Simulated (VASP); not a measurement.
# Ni (Fd-3m) in VASP: notebook, part 3 of 3

VASP 6.6.1. Earlier steps stand in the parts before.

## Step 4: Single point, PBEsol

This run uses another cell than the first one, of 13.78 Å³/atom, 0.880 times its volume.

The input, INCAR:

```
PREC = Accurate ; ENCUT = 520
EDIFF = 1E-6 ; ISMEAR = -1
SIGMA = 0.1 ; LREAL = False
LASPH = True ; NELM = 60
ALGO = Normal ; ISIF = 2
LWAVE = False ; LCHARG = False
GGA = PS ; NBANDS = 17
```

The input, KPOINTS:

```
Automatic mesh
0
Gamma
  12 12 12
```

The input, POSCAR:

```
Ni
1.0
    0.0000000000      2.3971618501      2.3971618501
    2.3971618501      0.0000000000      2.3971618501
    2.3971618501      2.3971618501      0.0000000000
Ni
2
Direct
    0.1250000000      0.1250000000      0.1250000000
    0.8750000000      0.8750000000      0.8750000000
```

Potentials or basis: VASP PAW PBE potentials, release 64 (Ni).

Command:

```
cat potpaw_PBE.64/Ni/POTCAR > POTCAR
mpirun -np 1 vasp_std > vasp.out
```

OUTCAR:

```text
PREC = Accurate
   ENCUT = 520
   EDIFF = 1E-6
   ISMEAR = -1
   LREAL = False
   LASPH = True
   NELM = 60
   ISIF = 2
   GGA = PS

 ion  position               nearest neighbor table
   1  0.125  0.125  0.125-   2 2.08   2 2.08   2 2.08   2 2.08
   2  0.875  0.875  0.875-   1 2.08   1 2.08   1 2.08   1 2.08

  LATTYP: Found a face centered cubic cell.
 ALAT       =     4.7943237002

  Lattice vectors:

 A1 = (   0.0000000000,   2.3971618501,   2.3971618501)
 A2 = (   2.3971618501,   0.0000000000,   2.3971618501)
 A3 = (   2.3971618501,   2.3971618501,   0.0000000000)

Analysis of symmetry for initial positions (statically):
=====================================================================
 Subroutine PRICEL returns:
 Original cell was already a primitive cell.

 Routine SETGRP: Setting up the symmetry group for a
 face centered cubic supercell.

 Subroutine GETGRP returns: Found 48 space group operations
 (whereof 12 operations were pure point group operations)
 out of a pool of 48 trial point group operations.

The static configuration has the point symmetry D_3d.
 The point group associated with its full space group is O_h .

Analysis of symmetry for dynamics (positions and initial velocities):
=====================================================================
 Subroutine PRICEL returns:
 Original cell was already a primitive cell.

 Routine SETGRP: Setting up the symmetry group for a
 face centered cubic supercell.

 Subroutine GETGRP returns: Found 48 space group operations
 (whereof 12 operations were pure point group operations)
 out of a pool of 48 trial point group operations.

The dynamic configuration has the point symmetry D_3d.
 The point group associated with its full space group is O_h .

 Subroutine INISYM returns: Found 48 space group operations
 (whereof 12 operations are pure point group operations),
 and found     1 'primitive' translations

----------------------------------------------------------------------------------------

                                     Primitive cell

  volume of cell :      27.5500

  direct lattice vectors                    reciprocal lattice vectors
     0.000000000  2.397161850  2.397161850    -0.208579992  0.208579992  0.208579992
     2.397161850  0.000000000  2.397161850     0.208579992 -0.208579992  0.208579992
     2.397161850  2.397161850  0.000000000     0.208579992  0.208579992 -0.208579992

  length of vectors
     3.390098800  3.390098800  3.390098800     0.361271144  0.361271144  0.361271144

  position of ions in fractional coordinates (direct lattice)
     0.125000000  0.125000000  0.125000000
     0.875000000  0.875000000  0.875000000

  ion indices of the primitive-cell ions
   primitive index   ion index
                 1           1
                 2           2

----------------------------------------------------------------------------------------

 KPOINTS: Automatic mesh

Automatic generation of k-mesh.
 Grid dimensions read from file:
 generate k-points for:   12   12   12

 Generating k-lattice:

  Cartesian coordinates                     Fractional coordinates (reciprocal lattice)
    -0.017381666  0.017381666  0.017381666     0.083333333  0.000000000  0.000000000
     0.017381666 -0.017381666  0.017381666     0.000000000  0.083333333  0.000000000
     0.017381666  0.017381666 -0.017381666     0.000000000  0.000000000  0.083333333

  Length of vectors
     0.030105929  0.030105929  0.030105929

  Shift w.r.t. Gamma in fractional coordinates (k-lattice)
     0.000000000  0.000000000  0.000000000

 Subroutine IBZKPT returns following result:
 ===========================================

 Found     72 irreducible k-points:

 Following reciprocal coordinates:
            Coordinates               Weight
  0.000000  0.000000  0.000000      1.000000
  0.083333  0.000000  0.000000      8.000000
  0.166667  0.000000  0.000000      8.000000
  0.250000  0.000000  0.000000      8.000000
  0.333333  0.000000  0.000000      8.000000
  0.416667  0.000000  0.000000      8.000000
[... 16 lines left out ...]
  0.500000  0.166667  0.000000     24.000000
 -0.416667  0.166667  0.000000     24.000000
 [... further k-points ...]
   k-points           NKPTS =     72   k-points in BZ     NKDIM =     72   number of bands    NBANDS=     17
   number of dos      NEDOS =    301   number of ions     NIONS =      2
   total plane-waves  NPLWV =  21952
   dimension x,y,z NGX =    28 NGY =   28 NGZ =   28
   dimension x,y,z NGXF=    56 NGYF=   56 NGZF=   56
   ions per type =               2
   NGX,Y,Z   is equivalent  to a cutoff of  13.73, 13.73, 13.73 a.u.
   NGXF,Y,Z  is equivalent  to a cutoff of  27.46, 27.46, 27.46 a.u.
 SYSTEM =  unknown system
   PREC   = accura    normal or accurate (medium, high low for compatibility)
   ISTART =      0    job   : 0-new  1-cont  2-samecut
   ICHARG =      2    charge: 1-file 2-atom 10-const
   ISPIN  =      1    spin polarized calculation?
   LNONCOLLINEAR =      F non collinear calculations
   LSORBIT =      F    spin-orbit coupling
   LASPH  =      T    aspherical Exc in radial PAW
   ENCUT  =  520.0 eV  38.22 Ry    6.18 a.u.   6.30  6.30  6.30*2*pi/ulx,y,z
   NELM   =     60;   NELMIN=  2; NELMDL= -5     # of ELM steps
   EDIFF  = 0.1E-05   stopping-criterion for ELM
   LREAL  =      F    real-space projection
   EDIFFG = 0.1E-04   stopping-criterion for IOM
   NSW    =      0    number of steps for IOM
   IBRION =     -1    ionic relax: 0-MD 1-quasi-New 2-CG
   NFREE  =      0    steps in history (QN), initial steepest desc. (CG)
   ISIF   =      2    stress and relaxation
   ISYM   =      2    0-nonsym 1-usesym 2-fastsym
   POTIM  = 0.5000    time-step for ionic-motion
   TEBEG  =    0.0;   TEEND  =   0.0 temperature during run
   PSTRESS=    0.0 pullay stress
   NELECT =      20.0000    total number of electrons
   NUPDOWN=      -1.0000    fix difference up-down
   EMIN   =  10.00;   EMAX   =-10.00  energy-range for DOS
   EFERMI =   0.00;   METHOD = LEGACY
   ISMEAR =    -1;   SIGMA  =   0.10  broadening in eV -4-tet -1-fermi 0-gaus
   EFERMI_NEDOS =   21; number of points for ismear=-14 and -15
   IALGO  =     38    algorithm
   IMIX   =      4    mixing-type and parameters
     AMIX     =   0.40;   BMIX     =  1.00
     AMIX_MAG =   1.60;   BMIX_MAG =  1.00
  volume/ion in A,a.u.               =      13.78        92.96
  Fermi-wavevector in a.u.,A,eV,Ry     =   1.471332  2.780415 29.454152  2.164819
  Thomas-Fermi vector in A             =   2.586481
   LORBIT       =      0    0 simple, 1 ext, 2 COOP (PROOUT), +10 PAW based schemes
   GGA     = PS    functional components
   LHFCALC =     F    Hartree Fock is set to
   AEXX    =    0.0000 exact exchange contribution
   IVDW    =     0    specifies the selected vdW correction
   LEPSILON=     F    determine dielectric tensor
   LRPA    =     F    only Hartree local field effects (RPA)
 non-spin polarized calculation
  energy-cutoff  :      520.00
  volume of cell :       27.55
 maximum number of plane-waves:       754
 NGX is ok and might be reduce to    28
   NGX = 13   NGY = 13   NGZ = 13

 number of electron      19.9999985 magnetization

 Free energy of the ion-electron system (eV)
  ---------------------------------------------------
  ext. energy  EPLUGINS =         0.00000000
  ---------------------------------------------------
  free energy    TOTEN  =        -9.34255192 eV

  energy without entropy =       -9.15346598  energy(sigma->0) =       -9.24800895

 E-fermi :   6.3275     XC(G=0): -11.8123

 val. band max:        6.3238351265   @ k =   0.1667   0.0833   0.0000
 cond. band min:       6.3281603431   @ k =  -0.3333   0.4167   0.0833
 fundamental gap:      0.0043252166
 Fermi energy:         6.3274989088

 k-point     1 :       0.0000    0.0000    0.0000
  band No.  band energies     occupation
      1      -1.1195      2.00000
      2       2.9936      2.00000
      3       2.9936      2.00000
      4       3.1253      2.00000
      5       3.1253      2.00000
      6       3.1253      2.00000
[... 9 lines left out ...]
     16      20.2691      0.00000
     17      20.2691      0.00000
[... 441 lines left out ...]
 k-point    24 :      -0.4167    0.1667    0.0000
  band No.  band energies     occupation
      1       2.3517      2.00000
      2       2.7324      2.00000
      3       2.9050      2.00000
      4       3.0624      2.00000
      5       3.5232      2.00000
      6       3.6376      2.00000
[... 9 lines left out ...]
     16      22.3639      0.00000
     17      23.4934      0.00000

 [... further k-points ...]

------------------------ aborting loop because EDIFF is reached ----------------------------------------

  FORCE on cell =-STRESS in cart. coord.  units (eV):
  Direction    XX          YY          ZZ          XY          YZ          ZX
  --------------------------------------------------------------------------------------
  -------------------------------------------------------------------------------------
  Total        3.0782575      3.0782575      3.0782575      0.0000000     -0.0000000      0.0000000
  in kB      179.0166635    179.0166635    179.0166635      0.0000000     -0.0000000      0.0000000
  external PRESSURE =     179.0166635 kB  Pullay stress =       0.0000000 kB

 VOLUME and BASIS-vectors are now :
 -----------------------------------------------------------------------------
  energy-cutoff  :      520.00
  volume of cell :       27.55
      direct lattice vectors                 reciprocal lattice vectors
     0.000000000  2.397161850  2.397161850    -0.208579992  0.208579992  0.208579992
     2.397161850  0.000000000  2.397161850     0.208579992 -0.208579992  0.208579992
     2.397161850  2.397161850  0.000000000     0.208579992  0.208579992 -0.208579992

 POSITION                                       TOTAL-FORCE (eV/Angst)
 -----------------------------------------------------------------------------------
      0.59929      0.59929      0.59929         0.000000     -0.000000     -0.000000
      4.19503      4.19503      4.19503        -0.000000      0.000000      0.000000
 -----------------------------------------------------------------------------------
    total drift:                                0.000000      0.000000     -0.000000

  FREE ENERGIE OF THE ION-ELECTRON SYSTEM (eV)
  ---------------------------------------------------
  free  energy   TOTEN  =        -9.3425519168 eV

  energy  without entropy=       -9.1534659799  energy(sigma->0) =       -9.24800895
```

stdout:

```text
POSCAR found type information on POSCAR Ni
 POSCAR found :  1 types and       2 ions
 scaLAPACK will be used
 -----------------------------------------------------------------------------
|                                                                             |
|                                                                             |
|     You enforced a specific xc type in the INCAR file but a different       |
|     I HOPE YOU KNOW WHAT YOU ARE DOING!                                     |
|                                                                             |
 -----------------------------------------------------------------------------

 LDA part: xc-table for (Slater+PW92), standard interpolation
 POSCAR, INCAR and KPOINTS ok, starting setup
 FFT: planning ... GRIDC
 FFT: planning ... GRID_SOFT
 FFT: planning ... GRID
 WAVECAR not read
 entering main loop
```

Wall time 17 s (1 thread of Intel Xeon 6975P-C (Granite Rapids), shared host); peak memory 0.17 GiB.

What came out:

| Quantity | Value |
| --- | --- |
| Free energy | -9.3426 eV |
| Pressure | 17.9 GPa |
| Band gap on the k mesh | none (metal or under the smearing width) |

Levels at points of the mesh, in eV from the Fermi level:
```tsv
k point	band 8	band 9	band 10	band 11	band 12	band 13
(0.00, 0.00, 0.00)	-1.38	-1.38	-0.08	-0.08	13.60	13.60
(0.50, 0.00, 0.00)	-0.93	-0.93	-0.27	-0.27	1.16	9.90
(0.50, 0.50, 0.00)	-1.65	-0.10	-0.10	1.59	1.59	4.92
```

Caveat: so large a pressure means that the cell lies far from this level's equilibrium, or that cutoff or potentials fall short; the potentials were made for another functional, which shifts forces and pressure; the run has no spin polarisation. Spin polarisation is off, so any magnetic state and its effect on volume and gap are missing.

## Step 5: Overview

| cell | k mesh | gap on the mesh (eV) | pressure (GPa) |
| --- | --- | --- | --- |
| Fd-3m, 15.65 Å³/atom | 18 × 18 × 18 | none | 0.1 |
| Fd-3m, 17.53 Å³/atom | 12 × 12 × 12 | none | -9.2 |
| Fd-3m, 13.78 Å³/atom | 12 × 12 × 12 | none | 17.9 |

Alike in all rows: task single point; level PBEsol; potentials or basis VASP PAW PBE potentials, release 64 (Ni); no spin polarisation; cutoff (eV) 520; smearing fermi-dirac 0.1 eV.

Every run on the cell as given and a fine mesh finds a metal.

Caveats: the run has no spin polarisation; the PAW data sets were made with another functional, which shifts forces and pressure a little (some runs); so large a pressure means that the cell lies far from this level's equilibrium, or that cutoff or potentials fall short (some runs); the potentials were made for another functional, which shifts forces and pressure (some runs).

Absolute energies hang on the potentials; compare differences alone.
